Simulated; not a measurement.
input.yaml

```yaml
crystal:
  lattice:
    - [0.0, 1.5524278752, 1.5524278752]
    - [1.5524278752, 0.0, 1.5524278752]
    - [1.5524278752, 1.5524278752, 0.0]
  atoms:
    - { symbol: C, position: [0.0, 0.0, 0.0] }
hamiltonian:
  xc: rpbe
  pseudopotentials:
    kind: paw
    paw:
      C: "pseudopotentials/C.paw"
basis:
  ecutwfc: 420
  fft_grid_basis: typed
kpoints:
  mp_grid: { grid: [28, 28, 28], shift: [0, 0, 0] }
magnetization:
  spin_polarized: false
scf:
  occupations: { method: fermi_dirac, width: 0.1 }
```

Output

```
Engine: dft, aarch64-unknown-linux-gnu
Pseudopotentials: kind: paw
Pseudopotential: C, paw, valence charge 4, recommended cutoff 420 eV (normal) 
Functional definition: RPBE
  parameter kappa = 0.804
  parameter beta = 0.06672455060314922
  exchange = rpbe_x(kappa = kappa, mu = beta*pi^2/3)
  correlation = pbe_c(beta = beta)
Crystal: 1 atoms, lattice volume = 7.483 Å³
Basis set: ecut = 420 eV, 137 PW (Γ)
Bands: 6, of which v1, the nominal top of the filled ones, is band 2 counted from 1 (1 counted from 0)
Symmetry: 48 space group operations
Space group: Fm-3m (ITA 225), of the structure as read, at distance tolerance 2.0e-5 Å
k-points: 624 of 21952
Non-local potential: C, projectors of the file, l = 0: 2, l = 1: 2, l = 2: 1
PAW form: soft (Blöchl's): semilocal exchange-correlation on the pseudo side does not see the compensation charge
PAW frozen core: C, regenerated for the run's functional, and the local potential with it (the file was generated under x = pbe(κ = 0.804, μ = 0.2195149727645171), c = pbe(β = 0.06672455060314922))
PAW one-centre angular grid: C, 110 points (default); XC on 64 Gauss nodes
Initial density: superposition of atomic densities (neutral atoms: chi_scale 0, normalization atom), corrected by the library's trained network
Initial wavefunctions: pseudopotential atomic-orbital guess
Functional: x = rpbe, c = pbe(β = 0.06672455060314922)
SCF iter   1: F=—  HF=-247.699543 eV  |F-HF|=—  |Δ(HF+E_count)|=         —  Δρ=3.99e-3  dr2=2.93e-4  ethr=1.77e-3  ⟨swp⟩=4.9  Hψ=28893  notcnv=0
SCF iter   2: F=—  HF=-247.699485 eV  |F-HF|=—  |Δ(HF+E_count)|=   5.81e-5  Δρ=2.22e-3  dr2=1.20e-4  ethr=7.32e-6  ⟨swp⟩=1.2  Hψ=8830  notcnv=0
SCF iter   3: F=—  HF=-247.699555 eV  |F-HF|=—  |Δ(HF+E_count)|=   7.02e-5  Δρ=9.49e-4  dr2=4.29e-5  ethr=3.00e-6  ⟨swp⟩=2.0  Hψ=4890  notcnv=0
SCF iter   4: F=—  HF=-247.699541 eV  |F-HF|=—  |Δ(HF+E_count)|=   1.46e-5  Δρ=3.79e-4  dr2=7.02e-6  ethr=1.07e-6  ⟨swp⟩=1.0  Hψ=3658  notcnv=0
iter 5 did not close the SCF: its close was put off for the readings that it lacked (scf_convergence_deferred on its scf_iter line)
SCF iter   5: F=-247.699538 eV  HF=-247.699538 eV  |F-HF|=1.71e-8  |Δ(HF+E_count)|=   2.48e-6  Δρ=2.92e-5  dr2=4.17e-8  ethr=1.76e-7  ⟨swp⟩=2.0  Hψ=4858  notcnv=0
SCF iter   6: F=-247.699538 eV  HF=-247.699538 eV  |F-HF|=3.13e-12  |Δ(HF+E_count)|=   1.32e-8  Δρ=4.51e-7  dr2=7.58e-12  ethr=1.04e-9  ⟨swp⟩=1.0  Hψ=10420  notcnv=0
SCF 1 converged in 6 iterations: F = -247.699538 eV  dr2 = 7.58e-12
SCF converged after 6 iterations
Free energy (F): -247.699538 eV
Harris-Foulkes:  -247.699538 eV  (|F-HF|=3.13e-12)
Internal energy: -247.687260 eV  (E = F + TS)
E sigma→0 (E₀):  -247.693399 eV
Entropy (-TS):   -0.012278 eV (-12.278 meV/atom)
Fermi energy:    10.100690 eV
--- Per-component energies (eV) ---
  E_band       = 12.166991
  E_kinetic    = 76.497991
  E_local      = -43.811919  (includes V_loc(G=0)·N_el)
  E_nonlocal   = 28.272446
  E_hartree    = 5.776902
  E_xc         = -45.984016
  E_vxc        = -56.769240  (∫ρ·V_xc dr)
  E_paw        = -98.315107  (= ΣΔE_a)
  E_vpaw       = -3.576099  (= ΣTr[D̂ρ^β])
  E_aug_tail   = 0.000000  (compensation charges beyond the density's cutoff)
  E_ewald      = -170.108743
  E_core_change = -0.014814  (= ΣΔE_core)
  E_smearing   = -0.012278  (= −TS)
  E_closure    = 0.000000  (closes the sum)
  Σ components = -247.699538   (vs F -247.699538, Δ=0.00e0)
```

Run time: the run behind this took 0.87 s (wall time) on 2 threads of Arm Neoverse V2. The host was shared, so the time is rough. The program was a development build.
